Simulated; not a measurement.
Computed with an electronic-structure code, DFT PBE, scalar-relativistic, plane waves, PAW. All cells share a 420 eV cutoff and Γ-centred k meshes spaced at most about 0.3 Å⁻¹ (about 0.25 or finer for metals, 2π included). No spin polarisation.

All energies are static (0 K, no zero-point motion).

**Question.** Which of these relaxed structures of Mg2GeN2 is the lowest in energy?
A.

```
CELL_PARAMETERS angstrom
-1.50378 2.15703 4.58373
1.50378 -2.15703 4.58373
1.50378 2.15703 -4.58373
ATOMIC_POSITIONS crystal
Mg 0.67029 0.67029 0.00000
Mg 0.32971 0.32971 0.00000
Ge 0.00000 0.00000 0.00000
N 0.15285 0.65285 0.50000
N 0.84715 0.34715 0.50000
```

B.

```
CELL_PARAMETERS angstrom
-1.55344 1.55344 6.19917
1.55344 -1.55344 6.19917
1.55344 1.55344 -6.19917
ATOMIC_POSITIONS crystal
Mg 0.33258 0.33258 0.00000
Mg 0.66742 0.66742 0.00000
Ge 0.00000 0.00000 0.00000
N 0.15374 0.15374 0.00000
N 0.84627 0.84627 0.00000
```

C.

```
CELL_PARAMETERS angstrom
4.52754 -2.57504 0.00000
4.52754 2.57504 0.00000
-1.01371 0.00000 5.52720
ATOMIC_POSITIONS crystal
Mg 0.12888 0.50083 0.26475
Mg 0.49917 0.87112 0.23525
Mg 0.87112 0.49917 0.73525
Mg 0.50083 0.12888 0.76475
Ge 0.83410 0.16590 0.25000
Ge 0.16590 0.83410 0.75000
N 0.14171 0.16660 0.97277
N 0.83340 0.85829 0.52723
N 0.85829 0.83340 0.02723
N 0.16660 0.14171 0.47277
```

**Answer.** B. The next of these, C, lies 93 meV/atom higher. Forms: B I4/mmm; C C2/c; A Immm. Counting N atoms around Ge and Mg (those within 1.25 times the shortest such distance or 1.15 times the sum of covalent radii, 1.27 where that leaves under three; a plus sign parts nearer from farther groups): B has Mg 5, Ge 2; C has Mg 4, Ge 2+2; A has Mg 4, Ge 4. All come from invented guesses. The lowest form computed isn't among them: it has space group R3m (No. 160), 13.0 Å³/atom and lies 60 meV/atom below the best shown.

Cells relaxed within their symmetry can be saddle points. Some structure types and database cells were kept out of the candidates from the start, so a known form may be missing.
